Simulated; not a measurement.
Every step of a relaxation of rocksalt HfB (100), 2 layers

DFT, r2SCAN, PAW with the program's default frozen-core files, scalar-relativistic; a Γ-centred 12×12×1 k mesh, Fermi–Dirac smearing of 0.05 eV, no spin polarisation. The run relaxes the atoms in the fixed cell.

Command: `dft run input.yaml --threads 1 --pin off --max-ram 3584MiB --backend cpu --events-out ev --progress --plain --runs-dir out` It took 2.8 min on 1 thread of Intel(R) Xeon(R) Platinum 8488C (Sapphire Rapids), on a shared host, peak memory 0.9 GiB.

```yaml
crystal:
  lattice:
    - [3.4115112456, 0.0, 0.0]
    - [0.0, 3.4115112456, 0.0]
    - [0.0, 0.0, 18.4123]
  atoms:
    - { symbol: Hf, position: [0.0, 0.0, 0.4344920858] }
    - { symbol: B, position: [0.5, 0.5, 0.4344920858] }
    - { symbol: Hf, position: [0.5, 0.5, 0.5655079142] }
    - { symbol: B, position: [0.0, 0.0, 0.5655079142] }
kpoints:
  mp_grid: { grid: [12, 12, 1] }
scf:
  occupations: { method: fermi_dirac, width: 0.05 }
hamiltonian:
  xc: r2scan
  pseudopotentials: { kind: paw }
output:
  forces: true
  stress: true
  eigenvalues: true
  write_density: true
  write_potential: true
  elf: true
  volumetric_format: npy
relax:
  f_tol: 0.01
  max_steps: 40
efield:
  axis: 3
  amplitude: 0
  dipole_correction: true
```

Each step lists its free energy a cell above the last geometry, and Cartesian positions (Å) with forces (eV/Å).

The first step:

```
step 1  dF = 51.63 meV
  Hf 0.0000 0.0000 8.0000   0.0000 0.0000 0.7265
  B 1.7058 1.7058 8.0000   0.0000 0.0000 -0.1912
  Hf 1.7058 1.7058 10.4123   0.0000 0.0000 -0.7264
  B 0.0000 0.0000 10.4123   0.0000 0.0000 0.1910
```

Spin–orbit coupling is left out, which matters for the heavy atoms. The PAW files were made under PBE.

Task: Where does the relaxation end, and by which steps?

Result: After 5 geometries, with a shortest distance of 2.389 Å. The further steps:
```
step 2  dF = 232.62 meV  (not accepted)
  Hf 0.0000 0.0000 8.1949   0.0000 0.0000 -1.6225
  B 1.7058 1.7058 7.8822   0.0000 0.0000 0.3687
  Hf 1.7058 1.7058 10.2174   0.0000 0.0000 1.6225
  B 0.0000 0.0000 10.5301   0.0000 0.0000 -0.3685
step 3  dF = 0.17 meV
  Hf 0.0000 0.0000 8.0649   0.0000 0.0000 -0.0359
  B 1.7058 1.7058 7.9637   0.0000 0.0000 -0.0269
  Hf 1.7058 1.7058 10.3474   0.0000 0.0000 0.0358
  B 0.0000 0.0000 10.4486   0.0000 0.0000 0.0270
step 4  dF = 0.03 meV
  Hf 0.0000 0.0000 8.0630   0.0000 0.0000 -0.0096
  B 1.7058 1.7058 7.9626   0.0000 0.0000 -0.0149
  Hf 1.7058 1.7058 10.3493   0.0000 0.0000 0.0095
  B 0.0000 0.0000 10.4497   0.0000 0.0000 0.0149
step 5  dF = 0.00 meV
  Hf 0.0000 0.0000 8.0625   0.0000 0.0000 0.0007
  B 1.7058 1.7058 7.9609   0.0000 0.0000 -0.0018
  Hf 1.7058 1.7058 10.3498   0.0000 0.0000 -0.0007
  B 0.0000 0.0000 10.4514   0.0000 0.0000 0.0018
```
